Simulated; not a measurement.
Structure optimisation: cadmium, beta-Sn type

These are results of an electronic-structure code, DFT, RPBE, plane waves (420 eV) with PAW, scalar-relativistic, not measurements. The PAW files were generated under PBE, with cores re-solved for the functional.

k-point mesh 12×12×8, Fermi-Dirac smearing 0.1 eV, no spin polarisation. Cell and atoms relax.

Starting structure:

```yaml
crystal:
  lattice:
    - [-2.7481595039, 2.7481595039, 1.5004950891]
    - [2.7481595039, -2.7481595039, 1.5004950891]
    - [2.7481595039, 2.7481595039, -1.5004950891]
  atoms:
    - { symbol: Cd, position: [0.0, 0.0, 0.0] }
    - { symbol: Cd, position: [0.75, 0.25, 0.5] }
hamiltonian:
  xc: rpbe
  pseudopotentials:
    kind: paw
    paw:
      Cd: "pseudopotentials/Cd.paw"
basis:
  ecutwfc: 420
  fft_grid_basis: typed
kpoints:
  mp_grid: { grid: [12, 12, 8], shift: [0, 0, 0] }
magnetization:
  spin_polarized: false
scf:
  occupations: { method: fermi_dirac, width: 0.1 }
relax:
  max_steps: 60
  f_tol: 0.01
  cell: {}
```

Question: The pressure at the start is 8.9 GPa. By how much does the volume change?

Answer: From 22.66 to 24.76 Å³ per atom, 9.3 %. The final cell has a = 3.097 Å, b = 6.473 Å, c = 4.942 Å, β = 90.62°.

The cell has left the beta-Sn structure type; it ends in C2/c.

Question: How much energy does the relaxation gain?

Answer: 177.0 meV per atom.

The k-point mesh keeps fewer symmetry operations than the starting structure has, so the cell can leave it.

The RPBE relaxation behind this (2 atoms in its input) took 3.9 min of wall time on 2 threads (processor not recorded). The program was a development build.
